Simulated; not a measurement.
Structure relaxation of BaBe₄Ag

The calculation used DFT PBE, scalar-relativistic, plane waves, PAW.

The start puts BaBe₄Ag on the sites of a reported KPrTe4 cell (P4/nbm, No. 125), with Ba in place of K, Ag in place of Pr, Be in place of Te, at a guessed volume.

Input of the last, converged step (default PAW datasets):

```yaml
crystal:
  lattice:
    - [4.4126050212, 0.0, 0.0]
    - [0.0, 4.4126050212, 0.0]
    - [0.0, 0.0, 9.5051259775]
  atoms:
    - { symbol: Ba, position: [0.0, 0.0, 0.0] }
    - { symbol: Ba, position: [0.5, 0.5, 0.0] }
    - { symbol: Be, position: [0.3293419775, 0.8293419775, 0.2992711718] }
    - { symbol: Be, position: [0.1706580225, 0.3293419775, 0.2992711718] }
    - { symbol: Be, position: [0.6706580225, 0.1706580225, 0.2992711718] }
    - { symbol: Be, position: [0.8293419775, 0.6706580225, 0.2992711718] }
    - { symbol: Be, position: [0.3293419775, 0.1706580225, 0.7007288282] }
    - { symbol: Be, position: [0.1706580225, 0.6706580225, 0.7007288282] }
    - { symbol: Be, position: [0.6706580225, 0.8293419775, 0.7007288282] }
    - { symbol: Be, position: [0.8293419775, 0.3293419775, 0.7007288282] }
    - { symbol: Ag, position: [0.0, 0.0, 0.5] }
    - { symbol: Ag, position: [0.5, 0.5, 0.5] }
basis:
  ecutwfc: 420
kpoints:
  mp_grid: { grid: [8, 8, 4] }
hamiltonian:
  xc: pbe
scf:
  occupations: { method: gaussian, width: 0.1 }
output:
  forces: true
  stress: true
  eigenvalues: true
relax:
  adjacent_minimum: "off"
  f_tol: 0.01
  max_steps: 80
  cell: { stress_tol: 0.05 }
```

Launched as:

```bash
dft run input.yaml --threads 1 --pin off --max-ram 2560MiB --backend cpu --events-out ev --progress --plain --runs-dir out
```

Time: 99 s on 1 thread of Arm Neoverse V2, on a shared host, peak memory 0.62 GiB.

The program printed at the end:

```
SCF converged after 4 iterations
Free energy (F): -27817.541870 eV
Harris-Foulkes:  -27817.541870 eV  (|F-HF|=2.18e-11)
Internal energy: -27817.513912 eV  (E = F + TS)
E sigma→0 (E₀):  -27817.527891 eV
Entropy (-TS):   -0.027957 eV (-2.330 meV/atom)
Fermi energy:    10.038457 eV
--- Per-component energies (eV) ---
  E_band       = -758.042338
  E_kinetic    = 1545.806038
  E_local      = -9496.990878  (includes V_loc(G=0)·N_el)
  E_nonlocal   = 308.847434
  E_hartree    = 4343.952098
  E_xc         = -860.078886
  E_vxc        = -903.093474  (∫ρ·V_xc dr)
  E_paw        = -18729.055706  (= ΣΔE_a)
  E_vpaw       = -900.515820  (= ΣTr[D̂ρ^β])
  E_aug_tail   = 0.000606  (compensation charges beyond the density's cutoff)
  E_ewald      = -4929.994618
  E_smearing   = -0.027957  (= −TS)
  E_closure    = 0.000000  (closes the sum)
  Σ components = -27817.541870   (vs F -27817.541870, Δ=0.00e0)
--- Forces (eV/Å), atoms counted from 1 ---
  atom   1  Ba     0.00000000     0.00000000     0.00000000
  atom   2  Ba     0.00000000     0.00000000     0.00000000
  atom   3  Be    -0.00021816    -0.00021816    -0.00120516
  atom   4  Be     0.00021816    -0.00021816    -0.00120516
  atom   5  Be     0.00021816     0.00021816    -0.00120516
  atom   6  Be    -0.00021816     0.00021816    -0.00120516
  atom   7  Be    -0.00021816     0.00021816     0.00120516
  atom   8  Be     0.00021816     0.00021816     0.00120516
  atom   9  Be     0.00021816    -0.00021816     0.00120516
  atom  10  Be    -0.00021816    -0.00021816     0.00120516
  atom  11  Ag     0.00000000     0.00000000     0.00000000
  atom  12  Ag     0.00000000     0.00000000     0.00000000
  max |Σ_I F_I| component: 6.25e-17 eV/Å
--- Stress (GPa, compression-positive) ---
       -0.022295       0.000000       0.000000
        0.000000      -0.022295       0.000000
        0.000000       0.000000      -0.017861
  P = ⅓ Tr σ = -0.0208 GPa (-0.208 kbar)
--- Relaxed structure (3 steps of the walk, 3 accepted, 1 SCFs on fresh bases) ---
  F+E_penalty+E_count = -27817.54186981 eV   max|allowed force component| = 1.205e-3 eV/Å   (the final SCF, on the basis selected at the relaxed cell)
  cell:  # Å, volume = 185.4376 Å³
    - [4.415009, 0.0, 0.0]
    - [0.0, 4.415009, 0.0]
    - [0.0, 0.0, 9.513380]
  atoms:
    - { symbol: Ba, position: [0.000000, 0.000000, 0.000000] }
    - { symbol: Ba, position: [0.5, 0.5, 0.000000] }
    - { symbol: Be, position: [0.329710, 0.829710, 0.298958] }
    - { symbol: Be, position: [0.170290, 0.329710, 0.298958] }
    - { symbol: Be, position: [0.670290, 0.170290, 0.298958] }
    - { symbol: Be, position: [0.829710, 0.670290, 0.298958] }
    - { symbol: Be, position: [0.329710, 0.170290, 0.701042] }
    - { symbol: Be, position: [0.170290, 0.670290, 0.701042] }
    - { symbol: Be, position: [0.670290, 0.829710, 0.701042] }
    - { symbol: Be, position: [0.829710, 0.329710, 0.701042] }
    - { symbol: Ag, position: [0.000000, 0.000000, 0.500000] }
    - { symbol: Ag, position: [0.5, 0.5, 0.500000] }
```

Absolute energies hang on the potentials; compare differences alone.

The result has space group P4/nbm (No. 125). Ba is coordinated by 4 Ba at 3.12 Å and 8 Be at 3.28 Å; around Be lie 1 Be at 2.13 Å, 4 Be at 2.32 Å and 2 Ag at 2.52 Å; Ag has 8 Be at 2.52 Å.

Against the elements it lies at 0.40 eV/atom. The zero of energy is the elements' standard structures at the same level; no fitted shifts are applied.

For metals, differences of a few meV/atom aren't resolved.

A structure relaxed within its symmetry needn't be a true minimum.